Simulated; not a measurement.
## Two states of CuF2

```
Cu F
1.0
     3.44637   -0.01510   -0.01418
    -0.02084    4.67982    0.04772
     0.54123    0.04549    4.73509
Cu F
2 4
Direct
  0.98837 0.00203 0.00288
  0.47450 0.52673 0.50982
  0.94591 0.31328 0.27848
  0.55375 0.80007 0.19153
  0.04673 0.72018 0.70907
  0.47678 0.21223 0.78721
```

The numbers come from plane-wave PAW DFT: HSE06, 420 eV, 5×4×4 Γ-centred k points, cold occupations (width 0.1961 eV). Nothing was relaxed.

State A: Cu1 up, Cu2 up (collinear spin). State B: Cu1 up, Cu2 down (collinear spin).

**Question.** Which state is lower, and how do they differ?

**Answer.** State B is lower by 4.7 meV an atom at zero smearing.

```csv
state,free energy (meV/atom),largest moment in a small sphere (μB),net moment (μB/cell),gap on mesh (eV),pressure (GPa),largest force (eV/Å)
A,4.7,0.84,2.00,3.99,-7.1,1.32
B,0.0,0.83,0.00,4.23,-7.2,1.31
```

Origin: a strained cell with displaced atoms, so it need not be a known compound. Caveats: an odd or shifted mesh can miss the band edges, so this level's true gap may be smaller; wide smearing; the exchange threshold is loose for a stress; the SCF threshold is loose for a stress.

Run times: two timed runs behind this (inputs of 6 atoms) needed 1.7 min of wall time each, on 4 threads (processor not recorded). The program was a development build.
